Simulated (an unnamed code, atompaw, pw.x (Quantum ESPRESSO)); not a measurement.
**Al (Z = 13): does the PAW (atompaw) potential hold in the solid?**

- Element: Al
- Generator: atompaw 4.2.0.5
- Type: PAW
- Functional: PBEsol
- Relativity: scalar-relativistic
- Frozen core: [Ne]
- Valence charge: 3
- Reference configuration: 3s1.75 3p1.25
- Partial waves: 3s (bound): rc 2.25 bohr; 3s channel at 1.55 Ry: rc 2.25 bohr; 3p (bound): rc 1.80 bohr; 3p channel at 4.25 Ry: rc 1.80 bohr; 3d channel at 0.5 Ry: rc 1.80 bohr
- Local potential: troulliermartins scheme with l = 3 at 0 Ry, radius 2.15 bohr
- Core correction: smooth core density matched at 1.60 bohr
- Augmentation charge: sinc compensation charge, radius 2.15 bohr; PAW radius 2.25 bohr; waves and projectors: custom rrkj gramschmidtortho

Crystal test: bcc Al in pw.x 7.5, no spin, 14³ k-points, Fermi–Dirac smearing 0.01 Ry, cutoffs 40/400 Ry. The reference is all-electron LAPW (unnamed code) with the same functional, mesh and smearing; V0 and B0 come from Birch–Murnaghan fits to the pressures at five volumes. Errors are pseudo minus all-electron; Δ is the rms difference of the E(V) curves that follow from these fits, minima aligned, over ±6 % about the mean V0. Mesh and smearing are coarse, so the numbers serve the comparison and aren't converged zero-temperature values; the lattice is a test structure that the element need not adopt.

All-electron: a0 = 3.215 Å (V0 = 16.61 Å³/atom), B0 = 72.6 GPa.

Question: How far does the potential miss the all-electron equation of state?

Answer: mean pressure error (GPa): -0.06; a0 (Å): 3.214; a0 error (%): -0.03; B0 error (%): +0.7; Δ (meV/atom): 0.2.

```tsv
V (Å³/atom)	P all-electron (GPa)	P pseudo (GPa)
15.746	4.37	4.32
16.161	2.13	2.07
16.575	0.16	0.10
16.989	-1.55	-1.62
17.404	-3.06	-3.13
```

Question: At the middle volume, how do free energy and pressure move when the wave cutoff is lowered (ecutrho held at 400 Ry)?

Answer:

| cutoff (Ry) | shift of F (meV/atom) | shift of P (GPa) |
| --- | --- | --- |
| 18 | +6.1 | -0.01 |
| 24 | +2.0 | -0.03 |
| 32 | +0.2 | -0.01 |

The run at the middle volume (104 k-points, 5 iterations) took about 4.3 s on one core of a shared host (Intel(R) Xeon(R) 6975P-C, 192 threads, 378 GiB, load 84).
